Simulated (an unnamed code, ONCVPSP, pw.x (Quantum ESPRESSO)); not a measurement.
## What a changed setting does to a pw.x run (fcc W)

Potential: optimised norm-conserving Vanderbilt (ONCV), ONCVPSP 4.0.1.1 (patched build), PBE; core [Kr] 4d10 4f14, reference 5s2 5p6 5d4 6s2; waves: 5s+6s: rc 1.65 bohr, ncon 3, nbas 7, qcut 5.9 1/bohr, 2 projectors; 5p: rc 1.55 bohr, ncon 5, nbas 8, qcut 8.4 1/bohr, 3 projectors, debl 1.4 Ha; 5d: rc 2.35 bohr, ncon 4, nbas 8, qcut 6 1/bohr, 2 projectors, debl 1.5 Ha; local part: polynomial inside 1.35 bohr (lpopt 3, dvloc0 0 Ha); core correction: Teter function, parameters optimised by the program. In the p channel the program set the typed energies aside and used -1.588, 0.250, 1.650 Ha.

The reference run (k-mesh 14³, cutoffs 85/340 Ry, Fermi–Dirac 0.01 Ry, mixing_beta 0.4, conv_thr 1e-9, no spin) gives -2.95 GPa at 16.478 Å³/atom, where all-electron LAPW gives -0.06 GPa. This run, with its own iteration cap, changes input_dft to pbee, a wrong or extreme entry chosen on purpose.

```
&control
  calculation='scf', prefix='x', pseudo_dir='./', outdir='./tmp', tstress=.true., disk_io='none'
/
&system
  ibrav=0, nat=1, ntyp=1, ecutwfc=85, ecutrho=340, nbnd=15,
  occupations='smearing', smearing='fd', degauss=0.01, input_dft='pbee'
/
&electrons
  conv_thr=1e-09, mixing_beta=0.4, electron_maxstep=70
/
ATOMIC_SPECIES
W 1.0 W.UPF
CELL_PARAMETERS angstrom
  0.00000000 2.01972156 2.01972156
  2.01972156 0.00000000 2.01972156
  2.01972156 2.01972156 0.00000000
ATOMIC_POSITIONS crystal
W 0.0000 0.0000 0.0000
K_POINTS automatic
14 14 14 0 0 0
```

```bash
pw.x < W.scf.in > W.scf.out
```

Question: How does the run end?

Answer: It converges in 8 iterations; the free energy moves by +382.54 eV/atom and the pressure by +228.60 GPa. The name is a misspelling that pw.x reads only in part, so most of exchange and correlation is missing and the result is not meaningful.

```
Exchange-correlation= PBEE
     Message from routine setup:
     using ibrav=0 with symmetry is DISCOURAGED, use correct ibrav instead
     lattice parameter (alat)  =       5.3977  a.u.
     unit-cell volume          =     111.1991 (a.u.)^3
     number of electrons       =        14.00
     number of Kohn-Sham states=           15
     kinetic-energy cutoff     =      85.0000  Ry
     charge density cutoff     =     340.0000  Ry
     scf convergence threshold =      1.0E-09
     Exchange-correlation= PBEE
     number of k points=   104  Fermi-Dirac smearing, width (Ry)=  0.0100
     iteration #  1     ecut=    85.00 Ry     beta= 0.40
     total energy              =    -119.64919528 Ry
     estimated scf accuracy    <       0.82661926 Ry
     iteration #  2     ecut=    85.00 Ry     beta= 0.40
     total energy              =    -119.66129023 Ry
     estimated scf accuracy    <       0.09070776 Ry
     iteration #  3     ecut=    85.00 Ry     beta= 0.40
     total energy              =    -119.68720184 Ry
     estimated scf accuracy    <       0.00039089 Ry
     [... 2 iterations left out ...]
     iteration #  6     ecut=    85.00 Ry     beta= 0.40
     total energy              =    -119.68730162 Ry
     estimated scf accuracy    <       0.00000009 Ry
     iteration #  7     ecut=    85.00 Ry     beta= 0.40
     total energy              =    -119.68730165 Ry
     estimated scf accuracy    <          3.3E-09 Ry
     iteration #  8     ecut=    85.00 Ry     beta= 0.40
     the Fermi energy is    36.3479 ev
!    total energy              =    -119.68730165 Ry
     estimated scf accuracy    <          3.4E-10 Ry
     smearing contrib. (-TS)   =      -0.00404356 Ry
     The total energy is F=E-TS. E is the sum of the following terms:
     one-electron contribution =     -14.99934625 Ry
     hartree contribution      =      13.27149941 Ry
     xc contribution           =      -0.23223191 Ry
     ewald contribution        =    -117.72317934 Ry
     convergence has been achieved in   8 iterations
          total   stress  (Ry/bohr**3)                   (kbar)     P=     2256.54
     Message from routine punch:
     Nothing written, as per user request (disk_io='none')
```

The run took about 31 s on one core of a shared host (Neoverse-N1, 64 threads, 498 GiB, load 23).

Quantum ESPRESSO was version 7.5.
